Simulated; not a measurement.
TlF, CsCl type, relaxed with r2SCAN, was run in a PAW code under altered settings. All numbers are computed, without spin polarisation but where a row says otherwise.

```yaml
crystal:
  lattice:
    - [3.36008, 0.00000, 0.00000]
    - [0.00000, 3.36008, 0.00000]
    - [0.00000, 0.00000, 3.36008]
  atoms:
    - { symbol: Tl, position: [0.00000, 0.00000, 0.00000] }
    - { symbol: F, position: [0.50000, 0.50000, 0.50000] }
```

The base run's other keys:
```yaml
kpoints:
  mp_grid: { grid: [4, 4, 4] }
hamiltonian:
  xc: hse06
scf:
  occupations: { method: fixed }
  n_extra_bands: 4
```

It takes 11 iterations with 739 plane waves at 420 eV and 10 k points, and leaves a mean stress of +2.25 GPa. The gap over this mesh is 1.836 eV. It ran on 4 threads of Arm Neoverse N1, on a shared host.

Outcomes, with energy and stress as changes against the base:

| setting | outcome | ΔF (meV/atom) | Δ mean stress (GPa) | gap on the mesh (eV) | iterations | wall time |
| --- | --- | --- | --- | --- | --- | --- |
| PBE hybrid, exx coeff 0.2, omega 0.1 1/Å | converged | – | +0.1 | 1.976 | 11 | 7.7 s |
| PBE hybrid, exx coeff 0.3, unscreened | converged | – | -0.4 | 2.692 | 12 | 7.5 s |
| PBE hybrid, exx coeff 0.1, omega 0.1 1/Å | converged | – | +0.5 | 1.688 | 10 | 7.3 s |
| PBE hybrid, exx coeff 0.4, omega 0.5 1/Å | converged | – | -0.3 | 1.552 | 12 | 8.5 s |
| basis.ecutrho_ratio: 12 | converged | 0.0 | 0.0 | 1.836 | 11 | 9.1 s |

A dash marks a value that wasn't obtained or can't be compared. Stress is positive in compression. The base took 7.7 s.

- PBE hybrid, exx coeff 0.2, omega 0.1 1/Å. That is 20 % exact exchange, screened with ω = 0.1 1/Å, against HSE06's 25 % screened at 0.208 1/Å. The mean stress moves by +0.1 GPa and the gap on the mesh by +0.140 eV (to 1.976). Totals of different functionals aren't comparable. The program warns that on this mesh the truncation of the exchange isn't bounded, so part of the change can be an error of the mesh.
- PBE hybrid, exx coeff 0.3, unscreened. That is 30 % exact exchange, at all ranges, against HSE06's 25 % screened at 0.208 1/Å. The mean stress moves by -0.4 GPa and the gap on the mesh by +0.856 eV (to 2.692). Totals of different functionals aren't comparable.
- PBE hybrid, exx coeff 0.1, omega 0.1 1/Å. That is 10 % exact exchange, screened with ω = 0.1 1/Å, against HSE06's 25 % screened at 0.208 1/Å. The mean stress moves by +0.5 GPa and the gap on the mesh by -0.148 eV (to 1.688). Totals of different functionals aren't comparable. The program warns that on this mesh the truncation of the exchange isn't bounded, so part of the change can be an error of the mesh.
- PBE hybrid, exx coeff 0.4, omega 0.5 1/Å. That is 40 % exact exchange, screened with ω = 0.5 1/Å, against HSE06's 25 % screened at 0.208 1/Å. The mean stress moves by -0.3 GPa and the gap on the mesh by -0.284 eV (to 1.552). Totals of different functionals aren't comparable.

Within 1 meV an atom, 0.1 GPa and 0.005 eV of the base stay: basis.ecutrho_ratio: 12.

Spin-orbit coupling is left out; in compounds of Pb, Bi, Tl or Hg it can lower a gap by up to about 1 eV, split its edges or invert the bands.

The stress of a hybrid is loosely converged in these runs.

The meshes of the hybrids are coarse, so their gaps aren't converged to the digits shown.
